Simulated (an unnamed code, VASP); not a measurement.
## Fe: VASP beside the unnamed code

```
Fe
1.0
     2.20645    0.00000    0.00000
     0.00000    2.20645    0.00000
     0.00000    0.00000    2.20645
Fe
1
Direct
  0.00000 0.00000 0.00000
```

Alike in both runs: task single point; functional PBEsol; k mesh 16 × 16 × 16; occupations fermi-dirac, width 0.1 eV; no spin polarisation.

|  | VASP | unnamed code |
| --- | --- | --- |
| version | VASP 6.6.1 | unnamed code |
| potentials or method | VASP PAW PBE potentials, release 64 (Fe) | plane waves (420 eV) with PAW, scalar-relativistic |
| plane-wave cutoff (eV) | 520 | 420 |
| valence electrons in the cell | 8 | 16 |

|  | VASP | unnamed code | unnamed code less VASP |
| --- | --- | --- | --- |
| pressure (GPa) | 9.5 | 10.3 | +0.85 |

The two sets of potentials don't hold the same shells in valence. The unnamed code warned: «pseudo_functional_mismatch».

Caveats: the PAW data sets were made with another functional, which shifts forces and pressure a little (VASP); the run has no spin polarisation. Spin polarisation is off, so any magnetic state and its effect on volume and gap are missing.

Run times:

|  | VASP | unnamed code |
| --- | --- | --- |
| wall time | not given | 1.8 s |
| run on | 1 core | 2 threads |
| processor | Intel Xeon 6975P-C | Intel Xeon Platinum 8175M (Skylake/Cascade Lake) |
| launch command | `mpirun -np 1 vasp_std > vasp.out` | not recorded |

Each run was timed once on a host shared with other jobs, which can slow it. A run may also have computed things that aren't shown. The unnamed code was a development build. These times show the scale of the cost.
